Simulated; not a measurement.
BaCaTe₂, ordered on the rocksalt lattice (R-3m) with 4 atoms a cell, relaxed with r2SCAN in a plane-wave code. The symmetry is R-3m (No. 166, trigonal); a = 4.748 Å, c = 23.337 Å in the conventional setting, 37.96 Å³ an atom. Ca has 6 Te at 3.25 Å; Ba has 6 Te at 3.48 Å; Te has 3 Ca at 3.25 Å and 3 Ba at 3.48 Å.

The axes x, y and z are those of this cell:
```
Ca Ba Te
1.0
     2.37387    1.37056    7.77908
    -2.37387    1.37056    7.77908
     0.00000   -2.74111    7.77908
Ca Ba Te
1 1 2
Cartesian
  2.3739 1.3706 7.7791
  0.0000 0.0000 11.6686
  0.0000 0.0000 6.0323
  0.0000 0.0000 17.3049
```

Unstrained: PBE gives an indirect gap of 1.488 eV, from Γ to F; the least direct gap is 2.179 eV at F. r2SCAN gives an indirect gap of 1.855 eV, from Γ to F; the least direct gap is 2.560 eV at F. The HSE06 gap is indirect, 2.197 eV (Γ to F), below the direct gap of 2.973 eV at F. Meshes: PBE 6×6×6, r2SCAN 6×6×6, HSE06 4×4×4. Strains are changes of length per length. After each strain the atoms were relaxed again with r2SCAN within the symmetry that the strain leaves, so tilts or polar shifts that break it weren't tested; points keep the names that they have in the unstrained zone. These are computed values for a spin-unpolarised cell that may be hypothetical; none is a measurement.

Question: Apply biaxial -2.67 % in x and y, z held. How far does the gap move, against the unstrained cell?

Answer: PBE: the gap goes from 1.488 to 1.375 eV (-0.113 eV); with r2SCAN the top three valence levels at Γ, grouped 1+2 from the top over 81 meV, become 2+1 over 37 meV. r2SCAN: the gap goes from 1.855 to 1.742 eV (-0.113 eV). The r2SCAN energy rises by 14.2 meV an atom.

Question: Estimate what isotropic +3.05 % on every length does to the gap.

Answer: PBE: the gap goes from 1.488 to 1.684 eV (+0.196 eV); with r2SCAN the top three valence levels at Γ, grouped 1+2 from the top over 81 meV, become 1+2 over 62 meV. r2SCAN: the gap goes from 1.855 to 2.051 eV (+0.196 eV). HSE06: the gap goes from 2.197 to 2.410 eV (+0.213 eV). The r2SCAN energy rises by 31.2 meV an atom.

Spin-orbit coupling is left out, which matters wherever the heavy atoms make up the band edges.

The splittings at Γ are without spin-orbit coupling, which regroups them where it is of like size or larger.

Wall times with 4 atoms in the input: PBE single point (2 runs), 4.1 to 4.2 s each on 4 threads; PBE band structure, 6.8 s on 2 threads; r2SCAN single point (3 runs), 8.4 to 8.9 s each on 2 to 4 threads; PBE relaxation, 18 s on 2 threads; r2SCAN relaxation, 20 s on 2 threads; HSE06 single point (2 runs), 3.1 min each on 2 to 4 threads. The processor wasn't recorded. Each time covers all that its run computed. The program was a development build.
